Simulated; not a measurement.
# ZrCl: an axial (c/a) deformation path

Method: DFT LDA, scalar-relativistic, plane waves, PAW.

## (1) The system as given

It takes space group R-3m (No. 166, trigonal). Conventional cell: a = 3.410 Å, b = 3.410 Å, c = 26.660 Å, α = 90.00°, β = 90.00°, γ = 120.00°. Zr (site symmetry 3m) is surrounded by 3 Zr at 2.87 Å and 3 Cl at 3.11 Å. Cl (site symmetry 3m) has 3 Cl at 2.80 Å and 3 Zr at 3.11 Å as nearest neighbours.

Structure file:

```
Zr Cl
1.0
     1.70500    0.98438    8.88667
    -1.70500    0.98438    8.88667
     0.00000   -1.96876    8.88667
Zr Cl
2 2
Direct
  0.12760 0.12760 0.12760
  0.87240 0.87240 0.87240
  0.37080 0.37080 0.37080
  0.62920 0.62920 0.62920
```

The structure comes from the Crystallography Open Database.

## (2) Probe: one point on a coarse mesh

Input file input.yaml:

```yaml
crystal:
  lattice:
    - [1.7049985652, 0.9843813806, 8.88667]
    - [-1.7049985652, 0.9843813806, 8.88667]
    - [0.0, -1.9687627612, 8.88667]
  atoms:
    - { symbol: Zr, position: [0.1276, 0.1276, 0.1276] }
    - { symbol: Zr, position: [0.8724, 0.8724, 0.8724] }
    - { symbol: Cl, position: [0.3708, 0.3708, 0.3708] }
    - { symbol: Cl, position: [0.6292, 0.6292, 0.6292] }
basis:
  ecutwfc: 420
kpoints:
  mp_grid: { grid: [6, 6, 6] }
hamiltonian:
  xc: lda
scf:
  occupations: { method: gaussian, width: 0.1 }
output:
  forces: true
  stress: true
  eigenvalues: true
```

**Question.** How long does this run take on 1 thread of an x86-64 CPU, shared host, and how much memory does it need?

About 1.1 s, with a peak of 0.41 GiB.
